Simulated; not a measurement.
MnAs, single run

Input:

```yaml
crystal:
  lattice:
    - [5.27086304, 2.63543152, 2.63543152]
    - [2.63543152, 5.27086304, 2.63543152]
    - [2.63543152, 2.63543152, 5.27086304]
  atoms:
    - { symbol: Mn, position: [0.0, 0.0, 0.0], spin: 4.1 }
    - { symbol: Mn, position: [0.5, 0.5, 0.5], spin: 4.1 }
    - { symbol: As, position: [0.25, 0.25, 0.25] }
    - { symbol: As, position: [0.75, 0.75, 0.75] }
kpoints:
  mp_grid: { grid: [6, 6, 6], shift: [0.5, 0.5, 0.5] }
magnetization:
  spin_polarized: true
scf:
  occupations: { method: gaussian, width: 0.0544 }
hamiltonian:
  pseudopotentials: { kind: paw }
  xc: pbesol
  hubbard:
    projectors: all-electron-ortho-atomic
    sites: [{ species: Mn, l: d, u_eff: 2.54 }]
basis:
  ecutwfc: 420
  xc_grid: 4
output:
  forces: true
  stress: true
  eigenvalues: true
```

The command:

```bash
dft run input.yaml --threads 1 --pin off --max-ram 2560MiB --backend cpu --events-out ev --progress --plain --runs-dir out
```

Origin of the cell: a known structure type with other elements, at an estimated volume, so it need not be a known compound.

Output (shortened):

```
basis.fft_grid_basis auto: the FFT boxes are laid along the combinations [[1, 0, -1], [0, 1, -1], [0, 0, 1]] of the cell's own vectors, 3.727, 3.727 and 6.455 Å long. The dense box has 25×25×45 points. […]
Mn: projections on atomic orbitals take those of the free atom [Ne] 3s2 3p6 3d5 4s2, of charge +0.00 (hamiltonian.pseudopotentials.projection_atoms); the dataset's partial waves leave at most […]
As: projections on atomic orbitals take those of the free atom [Ar] 3d10 4s2 4p3, of charge +0.00 (hamiltonian.pseudopotentials.projection_atoms); the dataset's partial waves leave at most 1. […]
Pseudopotentials: kind: paw
Pseudopotential: Mn, paw, valence charge 15, recommended cutoff 420 eV (normal), Mn.paw
Pseudopotential: As, paw, valence charge 15, recommended cutoff 420 eV (normal), As.paw
Functional definition: PBEsol
  exchange = pbesol_x
  correlation = pbesol_c
Crystal: 4 atoms, lattice volume = 73.218 Å³
Basis set: ecut = 420 eV, 1443 PW (Γ), FFT grids on a1−a3, a2−a3, a3, exchange–correlation on 100×100×180 points (64 copies of the dense FFT grid, shifted against one another)
Bands: 41, of which v1, the nominal top of the filled ones, is band 30 counted from 1 (29 counted from 0)
Symmetry: 24 space group operations
Space group: Fm-3m (ITA 225), of the structure as read, at distance tolerance 4.2e-5 Å
[… 10 lines left out …]
Starting moments: Σ|m| = 8.2 μB on 2 of 4 sites
Functional: x = pbesol(κ = 0.804, μ = 0.123457), c = pbesol(β = 0.046)
SCF iter   1: F=—  HF=-17360.446221 eV  Δρ=2.40e-2  dr2=1.87e-1  dr2_m=2.99e-1  M=8.097 μB ∫|m|=8.880 μB
SCF iter   2: F=—  HF=-17360.966515 eV  Δρ=9.00e-3  dr2=1.18e-1  dr2_m=7.59e-3  M=8.057 μB ∫|m|=9.157 μB
SCF iter   3: F=—  HF=-17361.170537 eV  Δρ=4.74e-3  dr2=4.24e-2  dr2_m=2.99e-4  M=8.056 μB ∫|m|=9.207 μB  defer=72
SCF iter   4: F=—  HF=-17361.282648 eV  Δρ=1.26e-3  dr2=3.52e-3  dr2_m=1.93e-4  M=8.056 μB ∫|m|=9.208 μB  defer=77
SCF iter   5: F=—  HF=-17361.339891 eV  Δρ=1.07e-3  dr2=2.24e-3  dr2_m=1.61e-4  M=8.056 μB ∫|m|=9.205 μB  defer=77
SCF iter   6: F=—  HF=-17361.368938 eV  Δρ=2.19e-3  dr2=6.09e-3  dr2_m=3.41e-4  M=8.056 μB ∫|m|=9.211 μB  defer=77
SCF iter   7: F=—  HF=-17361.381835 eV  Δρ=6.42e-4  dr2=2.84e-4  dr2_m=1.02e-4  M=8.056 μB ∫|m|=9.205 μB  defer=77
SCF iter   8: F=—  HF=-17361.388869 eV  Δρ=3.73e-4  dr2=1.47e-5  dr2_m=7.02e-5  M=8.056 μB ∫|m|=9.201 μB  defer=77
SCF iter   9: F=—  HF=-17361.392471 eV  Δρ=3.68e-4  dr2=1.93e-5  dr2_m=5.58e-5  M=8.056 μB ∫|m|=9.199 μB  defer=77
SCF iter  10: F=—  HF=-17361.394258 eV  Δρ=3.31e-4  dr2=1.88e-5  dr2_m=4.28e-5  M=8.056 μB ∫|m|=9.197 μB  defer=77
SCF iter  11: F=—  HF=-17361.395151 eV  Δρ=2.37e-4  dr2=5.14e-7  dr2_m=3.38e-5  M=8.056 μB ∫|m|=9.196 μB  defer=77
SCF iter  12: F=—  HF=-17361.395603 eV  Δρ=2.36e-4  dr2=8.86e-6  dr2_m=2.26e-5  M=8.056 μB ∫|m|=9.195 μB  defer=77
SCF iter  13: F=—  HF=-17361.395832 eV  Δρ=1.80e-4  dr2=7.57e-7  dr2_m=1.76e-5  M=8.056 μB ∫|m|=9.194 μB  defer=77
SCF iter  14: F=—  HF=-17361.395950 eV  Δρ=1.47e-4  dr2=1.05e-6  dr2_m=1.14e-5  M=8.056 μB ∫|m|=9.194 μB  defer=77
SCF iter  15: F=—  HF=-17361.396010 eV  Δρ=1.12e-4  dr2=2.37e-8  dr2_m=8.19e-6  M=8.056 μB ∫|m|=9.193 μB
SCF iter  16: F=—  HF=-17361.396042 eV  Δρ=9.61e-5  dr2=1.97e-7  dr2_m=5.49e-6  M=8.056 μB ∫|m|=9.193 μB
SCF iter  17: F=—  HF=-17361.396077 eV  Δρ=4.09e-5  dr2=3.19e-7  dr2_m=5.19e-7  M=8.056 μB ∫|m|=9.191 μB
SCF iter  18: F=—  HF=-17361.396077 eV  Δρ=2.15e-5  dr2=6.36e-7  dr2_m=3.39e-8  M=8.056 μB ∫|m|=9.191 μB
SCF iter  19: F=-17361.396077 eV  HF=-17361.396077 eV  Δρ=3.26e-6  dr2=1.06e-8  dr2_m=7.91e-10  M=8.056 μB ∫|m|=9.191 μB
SCF 1 converged in 19 iterations: F = -17361.396077 eV  dr2 = 1.06e-8
SCF converged after 19 iterations
Magnetization: 8.0556 μB (34.0278 up, 25.9722 down)
Absolute magnetization: 9.1851 μB (∫|ρ↑−ρ↓|, with the PAW one-centre terms)
Spin contamination: 0.5753 ħ² per cell (⟨S²⟩ above its minimum at these occupations)
Per-site moments (μB) at R_I (Å): [(4.073248, 1.087116), (4.073248, 1.087116), (-0.214369, 1.087116), (-0.214369, 1.087116)]
Free energy (F): -17361.396077 eV
Harris-Foulkes:  -17361.396077 eV  (|F-HF|=7.12e-9)
Internal energy: -17361.393666 eV  (E = F + TS)
E sigma→0 (E₀):  -17361.394871 eV
Entropy (-TS):   -0.002412 eV (-0.603 meV/atom)
Fermi energy:    11.904133 eV
--- Per-component energies (eV) ---
  E_band       = -997.661466
  E_kinetic    = 805.483743
  E_local      = -7321.909916  (includes V_loc(G=0)·N_el)
  E_nonlocal   = -834.279805
  E_hartree    = 3476.720291
  E_xc         = -378.861800
  E_vxc        = -442.987758  (∫ρ·V_xc dr)
  E_hubbard    = 1.630505  (on-site DFT+U / exact-exchange correction)
  E_vhub       = -10.507652  (the Hubbard potential's part of the band-sum identity)
  E_paw        = -6136.272494  (= ΣΔE_a)
  E_vpaw       = -146.905964  (= ΣTr[D̂ρ^β])
  E_aug_tail   = -0.000006  (compensation charges beyond the density's cutoff)
  E_ewald      = -6976.176342
  E_core_change = 2.272158  (= ΣΔE_core)
  E_smearing   = -0.002412  (= −TS)
  Σ components = -17361.396077   (vs F -17361.396077, Δ=0.00e0)
--- Forces (eV/Å), atoms counted from 1 ---
  atom   1  Mn     0.000000    -0.000000     0.000000
  atom   2  Mn     0.000000    -0.000000     0.000000
  atom   3  As    -0.000000     0.000000     0.000000
  atom   4  As    -0.000000     0.000000     0.000000
  max |Σ_I F_I| component: 0.0 eV/Å
--- Stress (GPa, compression-positive) ---
       -1.663553       0.003909       0.003909
        0.003909      -1.663553       0.003909
        0.003909       0.003909      -1.663553
  P = ⅓ Tr σ = -1.6636 GPa (-16.636 kbar)
Occupation matrices written to <dir>
```

Caveats: one start, so the magnetic state may not be the lowest; the k mesh is coarse if the cell is a metal.

Time: 11 s on 1 thread of Intel(R) Xeon(R) 6975P-C (Granite Rapids), on a shared host, peak memory 0.59 GiB, from the program's own first density.
